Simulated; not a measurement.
System: Cs$_{2}$PdC$_{2}$, a cell derived from the structure in space group 164 by a strain and random displacements, 5 atoms in the cell.

```xyz
5
Lattice="0.0556 0.0487 5.0193 5.5800 0.0155 0.0600 -2.7765 4.8688 0.0155" Properties=species:S:1:pos:R:3 pbc="T T T"
Cs    2.7730    2.4239    0.5873
Cs    0.0977    0.8964    2.7398
Pd    0.2111    4.1247    4.0990
C     0.1107    4.1896    2.3126
C     0.0350    3.9854    1.0310
```

Level of theory: PBE, plane waves, PAW datasets (generated soft set 1).

Cutoff 420 eV; k-mesh 2×2×2 Γ-centred; Fermi–Dirac smearing of 0.15 eV; no spin polarisation; no spin–orbit coupling.

As given, the pressure is 6.41 GPa.

| atom | Fx (eV/Å) | Fy (eV/Å) | Fz (eV/Å) |
| --- | --- | --- | --- |
| Cs1 | 0.210 | 0.042 | -0.084 |
| Cs2 | -0.042 | -0.035 | 0.049 |
| Pd3 | 0.052 | 0.018 | 3.036 |
| C4 | -0.225 | -0.328 | -6.969 |
| C5 | 0.005 | 0.304 | 3.968 |

(1) The cell is scaled to 98 % of its volume at fixed fractional coordinates. What happens?

Answers

(1) The pressure increases by 1.41 GPa to 7.82 GPa, a clamped-ion bulk modulus of about 70 GPa at this volume, and the free energy changes by +24.2 meV/atom.

| atom | Fx (eV/Å) | Fy (eV/Å) | Fz (eV/Å) |
| --- | --- | --- | --- |
| Cs1 | 0.224 | 0.042 | -0.087 |
| Cs2 | -0.043 | -0.035 | 0.050 |
| Pd3 | 0.098 | 0.018 | 3.231 |
| C4 | -0.225 | -0.237 | -6.934 |
| C5 | -0.054 | 0.213 | 3.739 |

The stress includes the program's correction for the finite plane-wave basis.

The k-mesh is coarse, so these values belong to this mesh and can lie far from the converged ones.
